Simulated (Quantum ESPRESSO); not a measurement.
BAs:

```
CELL_PARAMETERS angstrom
2.93437 0.00000 0.00000
0.00000 2.93437 0.00000
0.00000 0.00000 2.93437
ATOMIC_POSITIONS crystal
B 0.50000 0.50000 0.50000
As 0.00000 0.00000 0.00000
```

The cell was built by a generator and needn't be a form met in nature.

```yaml
Program: Quantum ESPRESSO 7.5
Task: single point
Functional: PBE
Potentials_or_basis: SSSP 1.3 efficiency PBE
Cutoff: 748 eV
Density_cutoff: 5987 eV
k_mesh: 9 × 9 × 9
Occupations: fermi-dirac, width 0.05 eV
Spin: no spin polarisation
```

On this cell: pressure 0.7 GPa; largest force zero by symmetry; band gap on the k mesh none (metal or under the smearing width).

The same run follows on a disturbed copy (atoms moved at random, drawn with an rms of 0.05 Å):

```
B As
1.0
     2.93437    0.00000    0.00000
     0.00000    2.93437    0.00000
     0.00000    0.00000    2.93437
B As
1 1
Direct
  0.50429 0.51136 0.49562
  0.00950 0.00368 0.02012
```

Task: What changes?

Result: The energy (extrapolated to zero smearing) moves by -1.0 meV/atom; pressure 0.8 GPa; largest force 0.056 eV/Å; band gap on the k mesh none (metal or under the smearing width).

Forces on the atoms (eV/Å):
```
B   -0.011  0.016 -0.052
As   0.011 -0.016  0.052
```

Stress tensor (GPa, compression positive):
```
 1.02 -0.01  0.03
-0.01  0.99 -0.04
 0.03 -0.04  0.52
```

The energy falls, though the first cell shows no forces: that form is unstable against this distortion, unless noise or another electronic state is at work.

Timing: of two timed runs behind this (PBE single point; inputs of 2 atoms), the shorter took 5.6 s of wall time and the longer 43 s, on one thread of Arm Neoverse V1. Launch command: `OMP_NUM_THREADS=1 pw.x -in pw.in > pw.out`. The hosts were shared with other jobs, which can slow a run.
